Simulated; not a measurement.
The calculation used DFT PBE, scalar-relativistic, plane waves, PAW, and for the lanthanide a 4f-in-core norm-conserving potential. All cells share a 690 eV cutoff and Γ-centred k meshes spaced at most about 0.3 Å⁻¹ (about 0.25 or finer for metals, 2π included). No spin polarisation.

All energies are static (0 K, no zero-point motion).

Two relaxed structures of Sm2B2Rh:

1.

```xyz
5
Lattice="3.6528 0.0000 0.0000 -1.8264 3.1634 0.0000 0.0000 0.0000 8.8423" Properties=species:S:1:pos:R:3 pbc="T T T"
Sm    0.0000    0.0000    7.2128
Sm    0.0000    0.0000    1.6295
B     0.0000    2.1090    4.4211
B     1.8264    1.0545    4.4211
Rh    0.0000    0.0000    4.4211
```

2.

```xyz
5
Lattice="3.6883 0.0000 0.0000 -1.8441 3.1941 0.0000 0.0000 0.0000 7.9990" Properties=species:S:1:pos:R:3 pbc="T T T"
Sm    0.0000    2.1294    2.2572
Sm    1.8441    1.0647    5.7418
B     0.0000    2.1294    7.3981
B     1.8441    1.0647    0.6009
Rh    0.0000    0.0000    0.0000
```

Question: Which form is favoured at zero pressure, and by what margin per atom?

Answer: Cell 2 is lower, by 0.52 eV/atom. Cell 1 has space group P6/mmm (No. 191), 20.4 Å³/atom and no gap on its mesh; cell 2 has space group P-3m1 (No. 164), 18.8 Å³/atom and no gap. Counting B atoms around Rh and Sm (those within 1.25 times the shortest such distance or 1.15 times the sum of covalent radii, 1.27 where that leaves under three; the shortest distance is added where it exceeds 1.18 times the sum of covalent radii), cell 1 has Sm 6 from 3.5 Å, Rh 6 and cell 2 has Sm 4, Rh 6. The denser one is the lower, and pressure would at first widen the difference. Both come from invented guesses.

Cells relaxed within their symmetry can be saddle points.

The lanthanide is trivalent by construction, without f bands, f moments or other valences.
